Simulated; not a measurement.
**Relaxing Ca₃As₂**

These are results of DFT PBE, scalar-relativistic, plane waves, PAW, not measurements. Cutoff 420 eV, Γ-centred k mesh, Gaussian smearing, no spin polarisation in the final step.

Ca₃As₂ was placed on the sites of a reported Mg3P2 cell (Pn-3m, No. 224), with As in place of P, Ca in place of Mg, at a guessed volume.

```yaml
crystal:
  lattice:
    - [6.61658, 0.00000, 0.00000]
    - [0.00000, 6.61658, 0.00000]
    - [0.00000, 0.00000, 6.61658]
  atoms:
    - { symbol: Ca, position: [0.00000, 0.50000, 0.50000] }
    - { symbol: Ca, position: [0.00000, 0.50000, 0.00000] }
    - { symbol: Ca, position: [0.50000, 0.00000, 0.50000] }
    - { symbol: Ca, position: [0.00000, 0.00000, 0.50000] }
    - { symbol: Ca, position: [0.50000, 0.00000, 0.00000] }
    - { symbol: Ca, position: [0.50000, 0.50000, 0.00000] }
    - { symbol: As, position: [0.25000, 0.25000, 0.25000] }
    - { symbol: As, position: [0.25000, 0.75000, 0.75000] }
    - { symbol: As, position: [0.75000, 0.75000, 0.25000] }
    - { symbol: As, position: [0.75000, 0.25000, 0.75000] }
```

Steps on the 4×4×4 mesh (10 atoms). 4 of 4 steps are shown, and the free energy counts from the last. Trial steps that were taken back and renewals of the plane-wave basis can be among the rows.

```json
{"step": "1", "ΔF (meV/atom)": "61.3", "V (Å³/atom)": "28.97", "P (GPa)": "5.73"}
{"step": "2", "ΔF (meV/atom)": "1.8", "V (Å³/atom)": "33.41", "P (GPa)": "-0.69"}
{"step": "3", "ΔF (meV/atom)": "0.3", "V (Å³/atom)": "32.87", "P (GPa)": "-0.12"}
{"step": "4", "ΔF (meV/atom)": "0.0", "V (Å³/atom)": "32.87", "P (GPa)": "-0.11"}
```

A final relaxation ran on a 4×4×4 mesh. The relaxed crystal, Pn-3m (No. 224):

```cif
data_structure
_symmetry_space_group_name_H-M 'Pn-3m:1'
_symmetry_Int_Tables_number 224
_cell_length_a 6.8921
_cell_length_b 6.8921
_cell_length_c 6.8921
_cell_angle_alpha 90.000
_cell_angle_beta 90.000
_cell_angle_gamma 90.000
_cell_volume 327.38
loop_
_atom_site_label
_atom_site_type_symbol
_atom_site_symmetry_multiplicity
_atom_site_Wyckoff_symbol
_atom_site_fract_x
_atom_site_fract_y
_atom_site_fract_z
_atom_site_occupancy
Ca1 Ca 6 d 0.00000 0.50000 0.50000 1
As1 As 4 b 0.25000 0.25000 0.25000 1
```

| Quantity | Value |
| --- | --- |
| Volume per atom | 32.74 Å³ |
| Density | 2.74 g/cm³ |
| Energy over the elements | -0.929 eV/atom |
| Gap on the 4×4×4 mesh | 1.09 eV |

Formation energies are uncorrected and refer to the elements' standard structures at the same level.

The final run used a 4×4×4 mesh on its 10-atom cell and 0.02 eV smearing.

Symmetry constrained the relaxation, so the result can be a saddle point.

Cost: 3 runs of about 2.3 core-minutes in all, on Arm Neoverse V1 (shared hosts).